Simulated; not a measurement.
NaScTe2: reading a single point

```yaml
crystal:
  lattice:
    - [4.13625, 0.00939, -0.00120]
    - [-2.06000, 3.56937, 0.00890]
    - [-2.06756, 1.20371, 7.44274]
  atoms:
    - { symbol: Na, position: [0.04927, 0.88587, 0.97373] }
    - { symbol: Sc, position: [0.54050, 0.55164, 0.47659] }
    - { symbol: Te, position: [0.26014, 0.68513, 0.72836] }
    - { symbol: Te, position: [0.69934, 0.27513, 0.28497] }
```

Level: PBE, no spin polarisation; 420 eV; 5×5×3 (shifted by 0, 0, 0.5 steps) mesh; gaussian occupations (width 0.2871 eV); the program, fixed geometry.

**Forces.** The largest is on Te4: 3.57 eV/Å, components (2.41, -1.32, -2.28). It makes 172° with the line to a nearest neighbour, Sc2 at 2.48 Å, pointing away from it.
**Band edges.** Within 0.7 eV of the edges, the states project mainly on Te p (84 %) and Sc d (14 %) below the gap and on Sc d (82 %) above it.
**Electronic structure.** The gap on the k mesh is 0.48 eV; the mesh may miss the band edges, so the true gap of this level can be smaller.
**Charges.** Bader charges in e: Na +0.81, Sc +1.55, Te -1.21 to -1.16. In the mean Sc gives up most and Te takes most.

Origin: a known structure type with other elements, at an estimated volume, so it need not be a known compound. Caveats: an odd or shifted mesh can miss the band edges, so this level's true gap may be smaller; no spin-orbit coupling, which can shift this gap by tenths of an eV; atoms or cell far from equilibrium; wide smearing; the gap is not wide against the smearing.

Cost: the run behind this (4 atoms in its input) took 59 s (wall time) on one thread (processor not recorded). The program was a development build.
